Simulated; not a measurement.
Molecular dynamics on a 2×2×1 supercell (16 atoms) of MgSe (wurtzite), relaxed with r2SCAN. Forces come from PBEsol: a Nosé-Hoover thermostat at fixed volume, 1700 K, steps of 3 fs. Computed, non-magnetic; the trajectory is short and the cell small, so nothing here is a converged average. The structure comes from a prototype and may be hypothetical.

```yaml
crystal:
  lattice:
    - [8.4456133873, 1.0e-10, 0.0]
    - [-4.2228066937, 7.3141157439, 0.0]
    - [0.0, 0.0, 6.8121620907]
  atoms:
    - { symbol: Mg, position: [0.1666666667, 0.3333333333, -0.0019100036] }
    - { symbol: Mg, position: [0.3333333333, 0.1666666667, 0.4980899964] }
    - { symbol: Se, position: [0.1666666667, 0.3333333333, 0.3769100036] }
    - { symbol: Se, position: [0.3333333333, 0.1666666667, 0.8769100036] }
    - { symbol: Mg, position: [0.1666666667, 0.8333333333, -0.0019100036] }
    - { symbol: Mg, position: [0.3333333333, 0.6666666667, 0.4980899964] }
    - { symbol: Se, position: [0.1666666667, 0.8333333333, 0.3769100036] }
    - { symbol: Se, position: [0.3333333333, 0.6666666667, 0.8769100036] }
    - { symbol: Mg, position: [0.6666666667, 0.3333333333, -0.0019100036] }
    - { symbol: Mg, position: [0.8333333333, 0.1666666667, 0.4980899964] }
    - { symbol: Se, position: [0.6666666667, 0.3333333333, 0.3769100036] }
    - { symbol: Se, position: [0.8333333333, 0.1666666667, 0.8769100036] }
    - { symbol: Mg, position: [0.6666666667, 0.8333333333, -0.0019100036] }
    - { symbol: Mg, position: [0.8333333333, 0.6666666667, 0.4980899964] }
    - { symbol: Se, position: [0.6666666667, 0.8333333333, 0.3769100036] }
    - { symbol: Se, position: [0.8333333333, 0.6666666667, 0.8769100036] }
kpoints:
  mp_grid: { grid: [3, 3, 2] }
hamiltonian:
  xc: pbesol
scf:
  occupations: { method: fermi_dirac, width: 0.146 }
md:
  ensemble: nvt_nose_hoover
  temperature: 1700
  timestep: 3.0
  n_steps: 40
  initial_velocities: maxwell_boltzmann
  seed: 8614
```

Command: `dft run input.yaml --threads 4 --pin off --max-ram 3686MiB --backend cpu --events-out ev --progress --plain --runs-dir out`. It ended after 7.6 min on 4 threads of Arm Neoverse V1, with other jobs on the host, load about 0.6 per core; peak host memory 1.7 GiB.

```tsv
step	t (fs)	T (K)	free energy F from step 0 (meV/atom)	kinetic energy (meV/atom)	largest force (eV/Å)
0	0	1700	0.0	206.0	0.00
1	3	1680	2.5	203.6	0.34
2	6	1620	9.7	196.4	0.70
3	9	1526	21.2	184.9	1.07
4	12	1404	36.1	170.1	1.46
5	15	1264	53.3	153.1	1.85
6	18	1118	71.2	135.5	2.20
7	21	981	88.1	118.9	2.50
8	24	865	102.6	104.8	2.70
9	27	779	113.4	94.4	2.79
10	30	728	120.0	88.2	2.76
11	33	710	122.5	86.1	2.62
12	36	721	121.7	87.4	2.40
13	39	751	118.7	91.0	2.13
14	42	790	114.7	95.7	1.87
15	45	828	110.9	100.4	1.75
16	48	860	108.1	104.3	1.67
17	51	882	106.8	106.9	1.86
18	54	891	107.1	108.0	2.03
19	57	890	108.7	107.9	2.16
20	60	881	111.5	106.7	2.23
21	63	867	114.9	105.0	2.23
22	66	852	118.4	103.3	2.16
23	69	842	121.5	102.0	2.31
24	72	838	123.8	101.6	2.38
25	75	845	125.0	102.4	2.38
26	78	861	125.1	104.4	2.27
27	81	886	124.3	107.3	2.06
28	84	914	123.2	110.7	1.83
29	87	942	122.2	114.2	1.63
30	90	968	121.7	117.2	1.56
31	93	987	121.9	119.6	1.62
32	96	1001	123.0	121.2	1.59
33	99	1008	124.8	122.1	1.61
34	102	1010	127.1	122.4	1.85
35	105	1008	130.0	122.2	2.03
36	108	1003	133.1	121.6	2.11
37	111	995	136.6	120.6	2.10
```

The temperature starts at 1700 K, is lowest at step 11 (710 K, 33 fs) and ends at 995 K. The thermostat hasn't had time to restore it. The atoms start on their lattice sites with kinetic energy alone, so much of it first passes into potential energy. By the last step the atoms have moved 0.48 Å in the root mean square, the drift of the whole cell taken out, 0.74 Å at most. The job's limit cut the run after 37 of 40 steps.

Positions (Å) and forces (eV/Å) at step 37:
```
Mg   0.185   2.180  -0.220     0.758   0.063   0.597
Mg   2.420   0.985   3.709    -0.376   0.488   0.297
Se  -0.033   2.104   2.526     0.443  -1.268  -0.561
Se   2.694   0.996   6.350    -1.122  -0.116  -0.902
Mg  -1.976   5.640   0.154     0.616   0.693  -0.668
Mg  -0.482   4.261   3.326     0.164   1.995   0.624
Se  -2.275   6.160   2.567    -0.007  -1.302   0.377
Se   0.346   4.720   5.890    -1.305  -0.738  -0.298
Mg   4.330   2.807   0.135    -0.399   0.414  -0.266
Mg   6.213   0.943   3.274     0.045   0.666  -0.137
Se   4.155   2.480   2.651     0.394   0.360   0.070
Se   6.296   1.720   5.725     0.240  -0.451   0.373
Mg   1.765   6.578  -0.236     0.728   0.099   0.711
Mg   3.967   4.974   3.408    -0.035   0.098  -0.100
Se   1.680   5.957   2.485     0.114  -0.376  -0.291
Se   4.172   5.393   5.961    -0.260  -0.626   0.173
```
